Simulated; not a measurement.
Ta2CN: which arrangement of C and N?

Theory: DFT PBE, scalar-relativistic, plane waves, PAW. All cells share a 420 eV cutoff and Γ-centred k meshes spaced at most about 0.3 Å⁻¹ (about 0.25 or finer for metals, 2π included). No spin polarisation.

All energies are static (0 K, no zero-point motion). Each row is a relaxed arrangement of C and N on shared sites of the rock salt type. The column n gives the unlike atoms among the 12 nearest shared sites, averaged over those sites; energies count from the lowest row.

```
row         space group             source  atoms  n (of 12)  V (Å³/atom)  gap on mesh (eV)  ΔE (meV/atom)
  1      R-3m (No. 166)           invented      4       6.00        11.10                 0            0.0
  2  I4_1/amd (No. 141)  Materials Project      8       8.00        11.03                 0           26.6
  3    P4/mmm (No. 123)  Materials Project      4       8.00        10.99                 0              ?
```

The cell of row 3:

```
CELL_PARAMETERS angstrom
3.14155 0.00000 0.00000
0.00000 3.14155 0.00000
0.00000 0.00000 4.45281
ATOMIC_POSITIONS crystal
Ta 0.00000 0.00000 0.00000
Ta 0.50000 0.50000 0.50000
C 0.00000 0.00000 0.50000
N 0.50000 0.50000 0.00000
```

Q: Estimate the missing energy, and say where the row ranks.

A: 41.9 meV/atom, above row 2, the highest. The energy rises with n on the whole, though n alone doesn't fix it. Rows 2 and 3 share n and still differ by 15.3 meV/atom, so farther pairs, strain or a change of electronic state count too. Row 3: Around Ta on its first site lie 4 N at 2.22 Å and 2 C at 2.23 Å; Ta on its second site has 4 C at 2.22 Å and 2 N at 2.23 Å; C is surrounded by 6 Ta at 2.22–2.23 Å; N is surrounded by 6 Ta at 2.22–2.23 Å.

The k mesh leaves some 4 meV/atom of noise in the energy of each metallic cell. Spin–orbit coupling, which can matter for Ta, is left out. The best arrangement computed on the caesium chloride type lies 0.76 eV/atom higher than the lowest row. Only small cells were tried; in real samples the shared sites are often disordered. Some candidate types were left out of the draw beforehand, so a known form may be missing.
